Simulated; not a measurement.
**Cu started on a Si site in α-quartz SiO2, 72 atoms, charge +1**

All numbers below come from DFT, PBEsol, PAW, plane waves.

Command:

```sh
dft run in.yaml --threads 8 --pin off --max-ram 118750MiB --runs-dir r --events-out ev --progress --plain --backend cuda --devices 0, --max-vram 170GiB
```

The input less its lattice and atoms (starting moments on atoms near the defect: 2 μB in all):

```yaml
crystal:
  symmetry: { detect: false }
kpoints:
  mp_grid: { grid: [1, 1, 1], shift: [0.25, 0.25, 0.25] }
hamiltonian:
  xc: pbesol
total_charge: 1
magnetization:
  spin_polarized: true
scf:
  occupations: { method: fermi_dirac, width: 0.01 }
relax:
  f_tol: 0.03
  max_steps: 80
  escape_saddle: false
  adjacent_minimum: "off"
output:
  forces: true
  eigenvalues: true
  populations: true
  charged_corrections: { epsilon: 4.5 }
```

Start:

```xyz
72
Lattice="9.9016 0.0000 0.0000 -4.9508 8.5751 0.0000 0.0000 0.0000 10.8859" Properties=species:S:1:pos:R:3 pbc="T T T"
Si    2.3323    0.0161    1.8156
Si   -2.5992    8.5591    7.3107
Si   -0.1684    4.2609    1.8124
Si   -0.1555    4.3029    7.2698
Si    2.3313    8.5662    1.8613
Si    2.3572    8.5598    7.2715
Si    4.7912    4.3002    1.7946
Si    4.7857    4.2815    7.2160
Si   -1.1681    2.0474    3.6563
Si   -1.1338    2.0343    9.0862
Si    6.2499    6.2914    3.6259
Si   -3.6346    6.3114    9.0787
Si    3.7782    2.0338    3.6368
Si    3.7559    2.0400    9.0911
Si    1.3161    6.2945    3.6121
Si    1.3366    6.3061    9.0792
Si    1.3335    2.2470    0.0046
Si   -1.1520    6.5480   10.8739
Si   -1.1730    6.5985    5.4673
Si    6.2776    2.2513   10.8634
Si    6.2432    2.2893    5.4400
Si    3.7739    6.5610    0.0083
Si    3.7650    6.5736    5.4506
Cu    1.3357    2.2352    5.4403
O     1.3811    1.1378    1.1534
O     1.4244    1.1415    6.5963
O    -1.1341    5.4038    1.1836
O    -1.0767    5.4524    6.5763
O     6.3180    1.1348    1.1875
O     6.3428    1.1426    6.6147
O     3.8570    5.4218    1.1427
O     3.8535    5.4406    6.5946
O     3.2456    0.6497    2.9653
O     3.2572    0.5976    8.4081
O     0.7815    4.9295    2.9506
O     0.7915    4.9060    8.4347
O     8.2445    0.6365    2.9558
O     8.2367    0.6338    8.4009
O     5.7573    4.9167    2.9837
O     5.7396    4.9141    8.4533
O     2.7703    2.5239    4.8096
O     2.7557    2.5153   10.2689
O     0.2755    6.8115    4.7608
O     0.3047    6.7781   10.2167
O     7.7315    2.5453    4.8190
O     7.7364    2.5515   10.2309
O     5.2216    6.7779    4.7891
O     5.2351    6.8001   10.2429
O     0.2679    1.7326    4.2841
O     0.2576    1.7572    9.7383
O    -2.1583    6.0135    4.2963
O    -2.1808    6.0363    9.7437
O     5.2661    1.7782    4.2783
O     5.2459    1.7684    9.7273
O     2.7301    6.0672    4.2874
O     2.7709    6.0759    9.7083
O    -1.0555    3.1464    2.4625
O    -1.0865    3.1430    7.8785
O    -3.5534    7.3804    2.4439
O    -3.5409    7.4185    7.8666
O     3.8830    3.1466    2.4412
O     3.8414    3.1549    7.8894
O     1.3456    7.4314    2.4635
O     1.3947    7.4161    7.8800
O     0.7845    3.6515    0.6426
O     0.7981    3.6314    6.0804
O    -1.6666    7.9251    0.6546
O    -1.6787    7.9870    6.0720
O     5.7265    3.6690    0.6553
O     5.7418    3.6560    6.1111
O     3.2606    7.9653    0.6509
O     3.2504    7.9603    6.1131
```

Steps:

| step | energy less the first (eV) | largest force component (eV/Å) |
| --- | --- | --- |
| start | 0.000 | 5.694 |
| 1 | -1.603 | 2.905 |
| 2 | -2.831 | 0.653 |
| 3 | -2.848 | 0.635 |
| 4 | -2.919 | 0.060 |
| 5 | -2.921 | 0.031 |
| 6 | -2.921 | 0.026 |

End:

```
Si Cu O
1.0
     9.90164    0.00000    0.00000
    -4.95082    8.57507    0.00000
     0.00000    0.00000   10.88588
Si Cu O
23 1 48
Direct
  0.23607 0.00111 0.16554
  0.23164 0.99650 0.67246
  0.23606 0.50131 0.16711
  0.23047 0.50835 0.67013
  0.72746 0.99528 0.16437
  0.73749 0.99985 0.66770
  0.73672 0.50075 0.16567
  0.73519 0.49656 0.66479
  0.99626 0.23252 0.32732
  0.00108 0.23580 0.83453
  0.99930 0.73722 0.33200
  0.99565 0.72770 0.83564
  0.50842 0.23048 0.32991
  0.50124 0.23644 0.83270
  0.49579 0.73444 0.33564
  0.50133 0.73703 0.83396
  0.26901 0.26901 0.00006
  0.26380 0.76412 0.00076
  0.26369 0.77117 0.49981
  0.76365 0.26300 0.99906
  0.77144 0.26447 0.50037
  0.76239 0.76227 0.99989
  0.76319 0.76341 0.50016
  0.26653 0.26664 0.49982
  0.21143 0.13757 0.10728
  0.19371 0.13305 0.62686
  0.20747 0.63539 0.10952
  0.20324 0.64386 0.61212
  0.69938 0.12926 0.10483
  0.70952 0.13343 0.60699
  0.70342 0.63115 0.10730
  0.70751 0.63079 0.60595
  0.36884 0.07121 0.27336
  0.36445 0.07121 0.77769
  0.36118 0.57065 0.27866
  0.36593 0.57478 0.77321
  0.85762 0.07140 0.27257
  0.86925 0.07362 0.77444
  0.86799 0.57389 0.27241
  0.86293 0.56619 0.77507
  0.45104 0.28940 0.45121
  0.43088 0.29791 0.93946
  0.42539 0.79708 0.44242
  0.42578 0.79297 0.94042
  0.93499 0.29216 0.44209
  0.92729 0.29229 0.94228
  0.92482 0.79510 0.43773
  0.92466 0.78969 0.94142
  0.13287 0.19464 0.37298
  0.13744 0.21107 0.89293
  0.13231 0.70895 0.39342
  0.13056 0.70086 0.89473
  0.64403 0.20353 0.38806
  0.63497 0.20700 0.89013
  0.62894 0.70561 0.39534
  0.63187 0.70376 0.89208
  0.07049 0.36493 0.22188
  0.07150 0.36873 0.72685
  0.07385 0.86918 0.22543
  0.07050 0.85775 0.72716
  0.57445 0.36537 0.22645
  0.57123 0.36208 0.72165
  0.56651 0.86217 0.22544
  0.57407 0.86831 0.72715
  0.29782 0.43084 0.06063
  0.28981 0.45129 0.54884
  0.29278 0.92763 0.05773
  0.29109 0.93475 0.55785
  0.79278 0.42501 0.05949
  0.79719 0.42624 0.55749
  0.78959 0.92419 0.05883
  0.79493 0.92577 0.56126
```

The run converged.

Time: 6.3 s of wall time on one NVIDIA GB200 with 8 processor threads, on a host shared with other runs; peak host memory 1.9 GiB.

Problem. How much energy did the relaxation gain, and which atom moved most?

Solution. 2.92 eV in 6 steps, from a start with small random displacements; atom 66 (O) moved 0.31 Å, the median atom 0.05 Å (drift of the whole cell removed).

The moment started at 2 μB and ended at 4.0 μB; no other spin state is shown. The one k point has no symmetry partners, which can distort the end along one axis.
